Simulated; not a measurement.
# What a trial cell of ReC₃ relaxes into

Level of theory: DFT PBE, scalar-relativistic, plane waves, PAW.

The start puts ReC₃ on the Ni3Sn (D0_19) structure type (P6_3/mmc, No. 194), with Re in place of Sn, C in place of Ni, at a guessed volume.

Input of the last, converged step (default PAW datasets):

```yaml
crystal:
  lattice:
    - [4.4054369371, 0.0, 0.0]
    - [-2.2027184685, 3.8152203023, 0.0]
    - [0.0, 0.0, 4.3139616222]
  atoms:
    - { symbol: Re, position: [0.3333333333, 0.6666666667, 0.25] }
    - { symbol: Re, position: [0.6666666667, 0.3333333333, 0.75] }
    - { symbol: C, position: [0.783616283, 0.567232566, 0.25] }
    - { symbol: C, position: [0.216383717, 0.783616283, 0.75] }
    - { symbol: C, position: [0.432767434, 0.216383717, 0.25] }
    - { symbol: C, position: [0.216383717, 0.432767434, 0.75] }
    - { symbol: C, position: [0.783616283, 0.216383717, 0.25] }
    - { symbol: C, position: [0.567232566, 0.783616283, 0.75] }
basis:
  ecutwfc: 420
kpoints:
  mp_grid: { grid: [12, 12, 10] }
hamiltonian:
  xc: pbe
scf:
  occupations: { method: gaussian, width: 0.1 }
output:
  forces: true
  stress: true
  eigenvalues: true
relax:
  adjacent_minimum: "off"
  f_tol: 0.01
  max_steps: 80
  cell: { stress_tol: 0.05 }
```

Launched as:

```bash
dft run input.yaml --threads 1 --pin off --max-ram 2560MiB --backend cpu --events-out ev --progress --plain --runs-dir out
```

The run took 48 s on 1 thread of Intel(R) Xeon(R) 6975P-C (Granite Rapids), on a shared host, peak memory 0.52 GiB.

The program printed at the end:

```
SCF converged after 8 iterations
Free energy (F): -23226.854060 eV
Harris-Foulkes:  -23226.854060 eV  (|F-HF|=1.46e-11)
Internal energy: -23226.844845 eV  (E = F + TS)
E sigma→0 (E₀):  -23226.849453 eV
Entropy (-TS):   -0.009215 eV (-1.152 meV/atom)
Fermi energy:    16.239009 eV
--- Per-component energies (eV) ---
  E_band       = -243.393257
  E_kinetic    = 1606.034140
  E_local      = -2781.598305  (includes V_loc(G=0)·N_el)
  E_nonlocal   = 262.623272
  E_hartree    = 975.547653
  E_xc         = -1092.962695
  E_vxc        = -961.549926  (∫ρ·V_xc dr)
  E_paw        = -17909.060719  (= ΣΔE_a)
  E_vpaw       = -319.997635  (= ΣTr[D̂ρ^β])
  E_aug_tail   = -0.000099  (compensation charges beyond the density's cutoff)
  E_ewald      = -4287.428092
  E_smearing   = -0.009215  (= −TS)
  E_closure    = 0.000000  (closes the sum)
  Σ components = -23226.854060   (vs F -23226.854060, Δ=0.00e0)
--- Forces (eV/Å), atoms counted from 1 ---
  atom   1  Re     0.00000000     0.00000000     0.00000000
  atom   2  Re     0.00000000     0.00000000     0.00000000
  atom   3  C      0.00000000     0.00152278     0.00000000
  atom   4  C     -0.00131877     0.00076139     0.00000000
  atom   5  C     -0.00131877    -0.00076139     0.00000000
  atom   6  C      0.00000000    -0.00152278     0.00000000
  atom   7  C      0.00131877    -0.00076139     0.00000000
  atom   8  C      0.00131877     0.00076139     0.00000000
  max |Σ_I F_I| component: 3.46e-17 eV/Å
--- Stress (GPa, compression-positive) ---
       -0.002301       0.000000       0.000000
        0.000000      -0.002301       0.000000
        0.000000       0.000000       0.014738
  P = ⅓ Tr σ = 0.0034 GPa (0.034 kbar)
--- Relaxed structure (4 steps of the walk, 4 accepted, 2 SCFs on fresh bases) ---
  F+E_penalty+E_count = -23226.85406011 eV   max|allowed force component| = 1.523e-3 eV/Å   (the final SCF, on the basis selected at the relaxed cell)
  cell:  # Å, volume = 72.4904 Å³
    - [4.406278, 0.000000, 0.000000]
    - [-2.203139, 3.815949, 0.000000]
    - [0.000000, 0.000000, 4.311281]
  atoms:
    - { symbol: Re, position: [0.333333, 0.666667, 0.25] }
    - { symbol: Re, position: [0.666667, 0.333333, 0.750000] }
    - { symbol: C, position: [0.783662, 0.567325, 0.25] }
    - { symbol: C, position: [0.216338, 0.783662, 0.750000] }
    - { symbol: C, position: [0.432675, 0.216338, 0.25] }
    - { symbol: C, position: [0.216338, 0.432675, 0.750000] }
    - { symbol: C, position: [0.783662, 0.216338, 0.25] }
    - { symbol: C, position: [0.567325, 0.783662, 0.750000] }
```

Absolute energies hang on the potentials; compare differences alone.

The result has space group P6_3/mmc (No. 194). Re is coordinated by 12 C at 2.24–2.33 Å; around C lie 2 C at 1.55 Å.

Against the elements it lies at 1.87 eV/atom. The zero of energy is the elements' standard structures at the same level; no fitted shifts are applied.

The k mesh leaves about 4 meV/atom of noise in metals. Spin–orbit coupling is left out.

A later test with randomly moved atoms lowered the energy by 352 meV/atom on a coarse mesh, so it isn't stable against such moves and is likely a saddle point held by symmetry.